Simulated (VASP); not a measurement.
# C: convergence, ion-clamped dielectric tensor

C, Fd-3m (no. 227), 2 atoms in the cell. R2SCAN, ion-clamped dielectric tensor and Born charges; PAW potentials C (PBE set). VASP 6.6.1.

Wanted: ion-clamped dielectric constant, mean within 1 %; Born charges within 0.02 e.

Geometry: relaxed with this functional.

POSCAR:
```
C
1.0
    0.0000000000      1.7804009525      1.7804009525
    1.7804009525      0.0000000000      1.7804009525
    1.7804009525      1.7804009525      0.0000000000
C
2
Direct
    0.7500000000      0.7500000000      0.7500000000
    0.5000000000      0.5000000000      0.5000000000
```

## k mesh

| k mesh | Ion-clamped dielectric constant, mean | Born charges, largest deviation (e) | SCF iterations |
|---|---|---|---|
| 6x6x6 | 5.737 | 0.000 | 68 |
| 8x8x8 | 5.782 | 0.000 | 68 |
| 10x10x10 | 5.795 | 0.000 | 68 |
| 12x12x12 (reference) | 5.799 | 0.000 | 68 |
| 14x14x14 | ran out of time | ran out of time | 68 |

## Question

The rows run from the loosest to the tightest. For each series: choose the loosest value from which every tighter one stays within half of the tolerance.

## Answer

- k mesh: 8x8x8

## All choices together

| Input | Ion-clamped dielectric constant, mean | Born charges, largest deviation (e) | Time (s) |
|---|---|---|---|
| program defaults, k mesh 8x8x8 (naive) | no result | no result | 1.9 |
| chosen settings | 5.782 | 0.000 | 474 |
| reference settings throughout | 5.799 | 0.000 | 1715 |

The chosen settings stay within the tolerance of the reference run, but the reference itself isn't shown to be converged in: Plane-wave cutoff (eV), SCF threshold (eV), Bands in all (NBANDS).

## The input

INCAR:
```
  PREC = Accurate
  ENCUT = 520
  EDIFF = 1E-8
  ISMEAR = 0
  SIGMA = 0.02
  LREAL = F
  LASPH = T
  ALGO = Normal
  NELM = 120
  LWAVE = F
  LCHARG = F
  METAGGA = R2SCAN
  LMIXTAU = T
  LCALCEPS = T
  KPAR = 1
```

KPOINTS:
```
Automatic mesh
0
Gamma
  8 8 8
  0 0 0
```

Commands:
```
cat potpaw_PBE.64/C/POTCAR > POTCAR
mpirun -np 2 vasp_std > vasp.out
```

Limits: the cell was relaxed beforehand at a higher cutoff and on a dense mesh; whether these settings would do for relaxing it wasn't tried.

The chosen input took VASP 6.6.1 474 s on 2 cores (Intel Xeon Platinum 8259CL @ 2.50GHz (Skylake/Cascade Lake)), a shared host.

## An input that fails: loose threshold for a response

It runs to its end, but against the unchanged starting input it is off by 43 % in the ion-clamped dielectric constant, mean, 0.000 e in the Born charges.

Changes against the starting input:
```
- EDIFF = 1e-08
+ EDIFF = 0.01
```
